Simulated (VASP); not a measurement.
# Mg2ZnO3 (Cmc2_1) in VASP: relaxation of cell and atoms with PBE

Aim: the relaxation of cell and atoms of Mg2ZnO3 with PBE.

All numbers are computed with VASP 6.6.1; they aren't measurements. Logs are shortened: lines on timing, memory, paths and dates and some standing lists are left out, and cuts for length are marked.

### Step 1. Starting point

The structure is orthorhombic, space group Cmc2_1 (No. 36). The conventional cell has a = 9.858 Å, b = 5.702 Å, c = 5.216 Å, α = 90.00°, β = 90.00°, γ = 90.00°. Mg (site symmetry 1) has 4 O at 1.98 to 2.00 Å as nearest neighbours. Zn (site symmetry m) is surrounded by 4 O at 2.00 to 2.02 Å. O (site symmetry 1) has 3 Mg at 1.99 to 2.00 Å and 1 Zn at 2.01 Å as nearest neighbours. O (site symmetry m) is surrounded by 2 Mg at 1.98 Å and 2 Zn at 2.00 to 2.02 Å.

The cell was built by a generator and needn't be a form met in nature.

### Step 2. Relaxation of cell and atoms, PBE

INCAR reads:

```
SYSTEM = Mg2ZnO3
PREC = Accurate ; ENCUT = 520
EDIFF = 1E-6 ; ISMEAR = 0
SIGMA = 0.03 ; LREAL = .False.
LASPH = .True. ; NELM = 120
ALGO = Normal ; ISIF = 3
LWAVE = .False. ; LCHARG = .False.
GGA = PE ; IBRION = 2
NSW = 90 ; EDIFFG = -0.01
KPAR = 4
```

KPOINTS reads:

```
Automatic mesh
0
Gamma
  6 6 6
  0 0 0
```

POSCAR reads:

```
Mg2ZnO3
1.0
    4.9290000000     -2.8510000000      0.0000000000
    4.9290000000      2.8510000000      0.0000000000
    0.0000000000      0.0000000000      5.2160000000
Mg Zn O
4 2 6
Direct
    0.4984989900      0.8338199300      0.5003834400
    0.8338199300      0.4984989900      0.0003834400
    0.5015010100      0.1661800700      0.0003834400
    0.1661800700      0.5015010100      0.5003834400
    0.8326902800      0.1673097200      0.5028757700
    0.1673097200      0.8326902800      0.0028757700
    0.8325715900      0.5046164800      0.6175230100
    0.4953835200      0.1674284100      0.6175230100
    0.1685373600      0.8314626400      0.6163727000
    0.5046164800      0.8325715900      0.1175230100
    0.1674284100      0.4953835200      0.1175230100
    0.8314626400      0.1685373600      0.1163727000
```

Potentials or basis: VASP PAW PBE potentials, release 64 (Mg, Zn, O).

Run with:

```sh
$ cat potpaw_PBE.64/Mg/POTCAR potpaw_PBE.64/Zn/POTCAR potpaw_PBE.64/O/POTCAR > POTCAR
$ mpirun -np 4 vasp_std > vasp.out
```

OUTCAR:

```text
SYSTEM = Mg2ZnO3
   PREC = Accurate
   ENCUT = 520
   EDIFF = 1E-6
   ISMEAR = 0
   LREAL = .False.
   LASPH = .True.
   NELM = 120
   ISIF = 3
   GGA = PE
   IBRION = 2
   NSW = 90
   EDIFFG = -0.01

 ion  position               nearest neighbor table
   1  0.498  0.834  0.500-   9 1.98   8 1.99   7 1.99  10 2.00   6 3.21   3 3.23   3 3.23   6 3.23
                             2 3.23   2 3.23   4 3.28   5 3.29   5 3.29   5 3.29   4 3.30   4 3.30
   2  0.834  0.498  0.000-  12 1.98  11 1.99  10 1.99   7 2.00   5 3.21   4 3.23   4 3.23   5 3.23
                             1 3.23   1 3.23   3 3.28   6 3.29   6 3.29   6 3.29   3 3.30   3 3.30
   3  0.502  0.166  0.000-  12 1.98  10 1.99  11 1.99   8 2.00   5 3.21   1 3.23   1 3.23   5 3.23
                             4 3.23   4 3.23   2 3.28   6 3.29   6 3.29   6 3.29   2 3.30   2 3.30
   4  0.166  0.502  0.500-   9 1.98   7 1.99   8 1.99  11 2.00   6 3.21   2 3.23   2 3.23   6 3.23
                             3 3.23   3 3.23   1 3.28   5 3.29   5 3.29   5 3.29   1 3.30   1 3.30
   5  0.833  0.167  0.503-   9 2.00   8 2.01   7 2.01  12 2.02   2 3.21   3 3.21   2 3.23   3 3.23
                             1 3.29   4 3.29   1 3.29   4 3.29   1 3.29   4 3.29
   6  0.167  0.833  0.003-  12 2.00  11 2.01  10 2.01   9 2.02   1 3.21   4 3.21   1 3.23   4 3.23
                             2 3.29   3 3.29   3 3.29   2 3.29   3 3.29   2 3.29
   7  0.833  0.505  0.618-   4 1.99   1 1.99   2 2.00   5 2.01
   8  0.495  0.167  0.618-   1 1.99   4 1.99   3 2.00   5 2.01
   9  0.169  0.831  0.616-   1 1.98   4 1.98   5 2.00   6 2.02
  10  0.505  0.833  0.118-   3 1.99   2 1.99   1 2.00   6 2.01
  11  0.167  0.495  0.118-   2 1.99   3 1.99   4 2.00   6 2.01
  12  0.831  0.169  0.116-   2 1.98   3 1.98   6 2.00   5 2.02

  LATTYP: Found a base centered orthorhombic cell.
 ALAT       =     5.7020000000
 B/A-ratio  =     1.7288670642
 C/A-ratio  =     0.9147667485

  Lattice vectors:

 A1 = (  -4.9290000000,  -2.8510000000,   0.0000000000)
 A2 = (   4.9290000000,  -2.8510000000,   0.0000000000)
 A3 = (   0.0000000000,   0.0000000000,   5.2160000000)

Analysis of symmetry for initial positions (statically):
=====================================================================
 Subroutine PRICEL returns:
 Original cell was already a primitive cell.

 Routine SETGRP: Setting up the symmetry group for a
 base centered orthorhombic supercell.

 Subroutine GETGRP returns: Found  4 space group operations
 (whereof  2 operations were pure point group operations)
 out of a pool of  8 trial point group operations.

The static configuration has the point symmetry C_1h.
 The point group associated with its full space group is C_2v.

Analysis of symmetry for dynamics (positions and initial velocities):
=====================================================================
 Subroutine PRICEL returns:
 Original cell was already a primitive cell.

 Routine SETGRP: Setting up the symmetry group for a
 base centered orthorhombic supercell.

 Subroutine GETGRP returns: Found  4 space group operations
 (whereof  2 operations were pure point group operations)
 out of a pool of  8 trial point group operations.

The dynamic configuration has the point symmetry C_1h.
 The point group associated with its full space group is C_2v.

 Subroutine INISYM returns: Found  4 space group operations
 (whereof  2 operations are pure point group operations),
 and found     1 'primitive' translations

----------------------------------------------------------------------------------------

                                     Primitive cell

  volume of cell :     146.5965

  direct lattice vectors                    reciprocal lattice vectors
     4.929000000 -2.851000000  0.000000000     0.101440454 -0.175377061  0.000000000
     4.929000000  2.851000000  0.000000000     0.101440454  0.175377061  0.000000000
     0.000000000  0.000000000  5.216000000     0.000000000  0.000000000  0.191717791

  length of vectors
     5.694141024  5.694141024  5.216000000     0.202601281  0.202601281  0.191717791

  position of ions in fractional coordinates (direct lattice)
     0.498498990  0.833819930  0.500383440
     0.833819930  0.498498990  0.000383440
     0.501501010  0.166180070  0.000383440
     0.166180070  0.501501010  0.500383440
     0.832690280  0.167309720  0.502875770
     0.167309720  0.832690280  0.002875770
[... 31 lines left out ...]

  Cartesian coordinates                     Fractional coordinates (reciprocal lattice)
     0.016906742 -0.029229510  0.000000000     0.166666667 -0.000000000  0.000000000
     0.016906742  0.029229510  0.000000000    -0.000000000  0.166666667  0.000000000
     0.000000000  0.000000000  0.031952965     0.000000000  0.000000000  0.166666667

  Length of vectors
     0.033766880  0.033766880  0.031952965

  Shift w.r.t. Gamma in fractional coordinates (k-lattice)
     0.000000000  0.000000000  0.000000000

 Subroutine IBZKPT returns following result:
 ===========================================

 Found     52 irreducible k-points:

 Following reciprocal coordinates:
            Coordinates               Weight
  0.000000  0.000000  0.000000      1.000000
  0.166667  0.000000  0.000000      4.000000
  0.333333  0.000000  0.000000      4.000000
  0.500000  0.000000  0.000000      2.000000
  0.166667  0.166667  0.000000      2.000000
  0.333333  0.166667  0.000000      4.000000
[... 16 lines left out ...]
  0.333333  0.333333  0.166667      4.000000
  0.500000  0.333333  0.166667      8.000000
 [... further k-points ...]
   k-points           NKPTS =     52   k-points in BZ     NKDIM =     52   number of bands    NBANDS=     41
   number of dos      NEDOS =    301   number of ions     NIONS =     12
   total plane-waves  NPLWV =  70560
   dimension x,y,z NGX =    42 NGY =   42 NGZ =   40
   dimension x,y,z NGXF=    84 NGYF=   84 NGZF=   80
   ions per type =               4   2   6
   NGX,Y,Z   is equivalent  to a cutoff of  12.26, 12.26, 12.75 a.u.
   NGXF,Y,Z  is equivalent  to a cutoff of  24.52, 24.52, 25.50 a.u.
 SYSTEM =  Mg2ZnO3
   PREC   = accura    normal or accurate (medium, high low for compatibility)
   ISTART =      0    job   : 0-new  1-cont  2-samecut
   ICHARG =      2    charge: 1-file 2-atom 10-const
   ISPIN  =      1    spin polarized calculation?
   LNONCOLLINEAR =      F non collinear calculations
   LSORBIT =      F    spin-orbit coupling
   LASPH  =      T    aspherical Exc in radial PAW
   ENCUT  =  520.0 eV  38.22 Ry    6.18 a.u.  10.59 10.59  9.70*2*pi/ulx,y,z
   NELM   =    120;   NELMIN=  2; NELMDL= -5     # of ELM steps
   EDIFF  = 0.1E-05   stopping-criterion for ELM
   LREAL  =      F    real-space projection
   EDIFFG = -.1E-01   stopping-criterion for IOM
   NSW    =     90    number of steps for IOM
   IBRION =      2    ionic relax: 0-MD 1-quasi-New 2-CG
   NFREE  =      1    steps in history (QN), initial steepest desc. (CG)
   ISIF   =      3    stress and relaxation
   ISYM   =      2    0-nonsym 1-usesym 2-fastsym
   POTIM  = 0.5000    time-step for ionic-motion
   TEBEG  =    0.0;   TEEND  =   0.0 temperature during run
   PSTRESS=    0.0 pullay stress
   NELECT =      68.0000    total number of electrons
   NUPDOWN=      -1.0000    fix difference up-down
   EMIN   =  10.00;   EMAX   =-10.00  energy-range for DOS
   EFERMI =   0.00;   METHOD = LEGACY
   ISMEAR =     0;   SIGMA  =   0.03  broadening in eV -4-tet -1-fermi 0-gaus
   EFERMI_NEDOS =   21; number of points for ismear=-14 and -15
   IALGO  =     38    algorithm
   IMIX   =      4    mixing-type and parameters
     AMIX     =   0.40;   BMIX     =  1.00
     AMIX_MAG =   1.60;   BMIX_MAG =  1.00
  volume/ion in A,a.u.               =      12.22        82.44
  Fermi-wavevector in a.u.,A,eV,Ry     =   1.267272  2.394797 21.850671  1.605979
  Thomas-Fermi vector in A             =   2.400429
   LORBIT       =      0    0 simple, 1 ext, 2 COOP (PROOUT), +10 PAW based schemes
   GGA     = PE    functional components
   LHFCALC =     F    Hartree Fock is set to
   AEXX    =    0.0000 exact exchange contribution
   IVDW    =     0    specifies the selected vdW correction
   LEPSILON=     F    determine dielectric tensor
   LRPA    =     F    only Hartree local field effects (RPA)
 conjugate gradient relaxation of ions
 non-spin polarized calculation
 Gauss-broadening in eV      SIGMA  =   0.03
  energy-cutoff  :      520.00
  volume of cell :      146.60
 maximum number of plane-waves:      3967
   NGX = 21   NGY = 21   NGZ = 19

--------------------------------------- Ionic step        1  -------------------------------------------

 number of electron      68.0000030 magnetization

 Free energy of the ion-electron system (eV)
  ---------------------------------------------------
  ext. energy  EPLUGINS =         0.00000000
  ---------------------------------------------------
  free energy    TOTEN  =       -65.01299687 eV

  energy without entropy =      -65.01299687  energy(sigma->0) =      -65.01299687

------------------------ aborting loop because EDIFF is reached ----------------------------------------

  FORCE on cell =-STRESS in cart. coord.  units (eV):
  Direction    XX          YY          ZZ          XY          YZ          ZX
  --------------------------------------------------------------------------------------
  -------------------------------------------------------------------------------------
  Total        0.2710827      0.0700827      0.1078057      0.0000000      0.0000000      0.0000000
  in kB        2.9627076      0.7659454      1.1782267      0.0000000      0.0000000      0.0000000
  external PRESSURE =       1.6356266 kB  Pullay stress =       0.0000000 kB
[... 171 lines left out ...]
--------------------------------------- Ionic step        5  -------------------------------------------

 number of electron      68.0000035 magnetization

 Free energy of the ion-electron system (eV)
  ---------------------------------------------------
  ext. energy  EPLUGINS =         0.00000000
  ---------------------------------------------------
  free energy    TOTEN  =       -65.01407916 eV

  energy without entropy =      -65.01407916  energy(sigma->0) =      -65.01407916

 E-fermi :   1.0349     XC(G=0):  -9.9770

 val. band max:        0.8468821517   @ k =   0.0000   0.0000   0.0000
 cond. band min:       3.3461119620   @ k =   0.0000   0.0000   0.0000
 fundamental gap:      2.4992298103
 Fermi energy:         1.0349369046

 k-point     1 :       0.0000    0.0000    0.0000
  band No.  band energies     occupation
      1     -15.7701      2.00000
      2     -15.1191      2.00000
      3     -15.0309      2.00000
      4     -14.9908      2.00000
      5     -14.9416      2.00000
      6     -14.9382      2.00000
[... 1045 lines left out ...]
     40       8.9783      0.00000
     41       9.4794      0.00000

 [... further k-points ...]

------------------------ aborting loop because EDIFF is reached ----------------------------------------

  FORCE on cell =-STRESS in cart. coord.  units (eV):
  Direction    XX          YY          ZZ          XY          YZ          ZX
  --------------------------------------------------------------------------------------
  -------------------------------------------------------------------------------------
  Total        0.0607535     -0.0005448     -0.0317697      0.0000000      0.0000000      0.0000000
  in kB        0.6632353     -0.0059474     -0.3468246      0.0000000      0.0000000      0.0000000
  external PRESSURE =       0.1034878 kB  Pullay stress =       0.0000000 kB
[... 27 lines left out ...]
  FREE ENERGIE OF THE ION-ELECTRON SYSTEM (eV)
  ---------------------------------------------------
  free  energy   TOTEN  =       -65.0140791560 eV

  energy  without entropy=      -65.0140791560  energy(sigma->0) =      -65.01407916

 reached required accuracy - stopping structural energy minimisation
```

Run time: 5.3 min. Hardware: 4 MPI ranks of AMD EPYC 7R13 (Zen 3), shared host; peak memory 0.43 GiB.

Results:

```yaml
Free_energy: -65.0141 eV
Relaxed_volume: 12.23 Å³/atom
Relaxed_cell: a = 5.700 Å, b = 5.700 Å, c = 5.214 Å, α = 90.00°, β = 90.00°, γ = 60.02°
Space_group_after_relaxing_to_0.05_Å: Cmc2_1 (No. 36)
Energy_gained_by_relaxing: 0.1 meV/atom
Ionic_steps: 5
Pressure_after_relaxing: 0.0 GPa
Largest_force_after_relaxing: 0.010 eV/Å
Band_gap_on_the_k_mesh: 2.50 eV, direct
```

Forces on the atoms (eV/Å):
```
Mg  -0.004  0.003  0.009
Mg  -0.004 -0.003  0.009
Mg   0.004 -0.003  0.009
Mg   0.004  0.003  0.009
Zn   0.000  0.003 -0.005
Zn   0.000 -0.003 -0.005
O    0.003  0.003 -0.004
O   -0.003  0.003 -0.004
O    0.000  0.000 -0.004
O    0.003 -0.003 -0.004
O   -0.003 -0.003 -0.004
O    0.000  0.000 -0.004
```

The path:
| step | energy change (eV) | largest force (eV/Å) | pressure (GPa) | volume (Å³) |
| --- | --- | --- | --- | --- |
| 1 | 0.0000 | 0.0573 | 0.16 | 146.60 |
| 2 | -0.0008 | 0.0317 | -0.04 | 146.86 |
| 3 | -0.0009 | 0.0241 | -0.10 | 146.96 |
| 4 | -0.0011 | 0.0106 | -0.03 | 146.83 |
| 5 | -0.0011 | 0.0100 | 0.01 | 146.76 |

Final structure:
```xyz
12
Lattice="4.9361 -2.8509 0.0000 4.9361 2.8509 0.0000 0.0000 0.0000 5.2145" Properties=species:S:1:pos:R:3 pbc="T T T"
Mg    6.5797    0.9561    2.6098
Mg    6.5797   -0.9561    0.0026
Mg    3.2925   -0.9561    0.0026
Mg    3.2925    0.9561    2.6098
Zn    4.9361   -1.8935    2.6255
Zn    4.9361    1.8935    0.0183
O     6.5998   -0.9349    3.2209
O     3.2724   -0.9349    3.2209
O     4.9361    1.8892    3.2079
O     6.5998    0.9349    0.6137
O     3.2724    0.9349    0.6137
O     4.9361   -1.8892    0.6007
```
